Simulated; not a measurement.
# Relaxing chromium (A15)

These are results of DFT, PBEsol, plane waves (420 eV) with PAW, scalar-relativistic, not measurements. The PAW files were generated under PBE, with cores re-solved for the functional.

k-point mesh 6×6×6, Fermi-Dirac smearing 0.05 eV, starting moments 1.50 ×8 μB. Cell and atoms relax.

Starting structure:

```yaml
crystal:
  lattice:
    - [4.5779058938, 0.0, 0.0]
    - [0.0, 4.5779058938, 0.0]
    - [0.0, 0.0, 4.5779058938]
  atoms:
    - { symbol: Cr, position: [0.0, 0.0, 0.0], spin: 1.5 }
    - { symbol: Cr, position: [0.5, 0.5, 0.5], spin: 1.5 }
    - { symbol: Cr, position: [0.25, 0.0, 0.5], spin: 1.5 }
    - { symbol: Cr, position: [0.75, 0.0, 0.5], spin: 1.5 }
    - { symbol: Cr, position: [0.5, 0.25, 0.0], spin: 1.5 }
    - { symbol: Cr, position: [0.5, 0.75, 0.0], spin: 1.5 }
    - { symbol: Cr, position: [0.0, 0.5, 0.25], spin: 1.5 }
    - { symbol: Cr, position: [0.0, 0.5, 0.75], spin: 1.5 }
hamiltonian:
  xc: pbesol
  pseudopotentials:
    kind: paw
    paw:
      Cr: "pseudopotentials/Cr.paw"
basis:
  ecutwfc: 420
  fft_grid_basis: typed
kpoints:
  mp_grid: { grid: [6, 6, 6], shift: [0, 0, 0] }
magnetization:
  spin_polarized: true
scf:
  occupations: { method: fermi_dirac, width: 0.05 }
relax:
  max_steps: 60
  f_tol: 0.01
  cell: {}
```

What cell does the relaxation end in?

Pm-3n with a = 4.489 Å; 11.30 Å³ per atom against 11.99 at the start (-5.7 %).

How much energy does the relaxation gain?

32.6 meV per atom.

Which magnetic state does it end in?

non-magnetic.

Time and hardware: the PBEsol relaxation behind this (8 atoms in its input) needed 23 s on 4 threads of Arm Neoverse V2, with a peak memory of 0.6 GiB. The command was `dft run input.yaml --threads 4 --pin off --max-ram 8192MiB --backend cpu --events-out ev --progress --plain --runs-dir out`. The host was shared, so the time is rough. The program was a development build.
